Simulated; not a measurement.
The calculation used an electronic-structure code, DFT PBE, scalar-relativistic, plane waves, PAW. All cells share a 420 eV cutoff and Γ-centred k meshes spaced about 0.3 Å⁻¹ or finer (0.25 for metals, 2π included). No spin polarisation.

All energies are static (0 K, no zero-point motion).

Two forms of Sc₃PIr₄ were relaxed alike.

A.

```xyz
8
Lattice="3.2217 0.0000 0.0000 0.0000 3.2217 0.0000 0.0000 0.0000 12.3935" Properties=species:S:1:pos:R:3 pbc="T T T"
Sc    0.0000    0.0000    2.9753
Sc    0.0000    0.0000    6.1968
Sc    0.0000    0.0000    9.4182
P     0.0000    0.0000    0.0000
Ir    1.6108    1.6108    1.3861
Ir    1.6108    1.6108    4.5840
Ir    1.6108    1.6108    7.8095
Ir    1.6108    1.6108   11.0074
```

B.

```xyz
8
Lattice="-3.1920 3.1920 3.1920 3.1920 -3.1920 3.1920 3.1920 3.1920 -3.1920" Properties=species:S:1:pos:R:3 pbc="T T T"
Sc    3.1920    0.0000    0.0000
Sc    0.0000    3.1920    0.0000
Sc    0.0000    0.0000    3.1920
P     0.0000    0.0000    0.0000
Ir    1.7882    1.7882    1.7882
Ir    1.4038    1.4038   -1.4038
Ir    1.4038   -1.4038    1.4038
Ir   -1.4038    1.4038    1.4038
```

Problem. Which placement of the atoms is lower in energy, and by how much?

Solution. A is lower, by 26 meV/atom. The two share one framework of sites and differ in which element sits where. A has space group P4/mmm (No. 123), 16.1 Å³/atom and no gap on its mesh; B has space group I-43m (No. 217), 16.3 Å³/atom and no gap. Counting Ir or Sc atoms around P (for each partner element, those within 1.25 times its shortest distance or 1.15 times the sum of covalent radii, where it is the nearest in units of that sum or under 1.3; a plus sign parts groups by distance over the sum of covalent radii), A has P 10 and B has P 4+6. In A, around Sc on a site of symmetry 4mm lie 8 Ir at 2.78–2.79 Å, 1 P at 2.98 Å and 5 Sc at 3.22 Å; around P lie 8 Ir at 2.67 Å, 2 Sc at 2.98 Å and 4 P at 3.22 Å; Ir on its first site has 4 P at 2.67 Å, 1 Ir at 2.77 Å, 4 Sc at 2.78 Å and 5 Ir at 3.20–3.22 Å; 2 more sites not described. In B, around Sc lie 4 Ir at 2.67 Å, 4 Ir at 2.89 Å, 2 P at 3.19 Å and 4 Sc at 3.19 Å; P has 4 Ir at 2.43 Å, 4 Ir at 3.10 Å and 6 Sc at 3.19 Å; Ir is surrounded by 1 P at 2.43 Å, 3 Sc at 2.67 Å, 3 Sc at 2.89 Å and 1 P at 3.10 Å. Both come from trial cells of a structure search, whose lowest cell (Pmmm, 16.8 Å³/atom) lies 42 meV/atom below the lower of the two.

For metals, differences of a few meV/atom aren't resolved. These runs have no spin–orbit coupling, which can matter for Ir. Trial moments fell under 0.15 μB along the way in P4/mmm and I-43m; another start might hold them. With atoms moved at random, A (by 42 meV/atom) fell into a lower structure. B had no clear such test and can be a saddle point.

Wall times, where recorded: PBE single point (2 runs, 8 atoms), 36 to 75 s each on one thread; PBE cell relaxation (3 runs, 8 atoms), 3.6 to 8.5 min each on one thread; PBE phonon run, 35 min on 3 threads. They ran on Intel Xeon at 2.5 GHz (Skylake/Cascade Lake). Launch command of the longest: `dft run input.yaml --threads 3 --pin off --max-ram 7680MiB --backend cpu --events-out ev --progress --plain --runs-dir out`. This isn't a like-for-like benchmark. The hosts were shared, so the times are rough. The program was a development build.
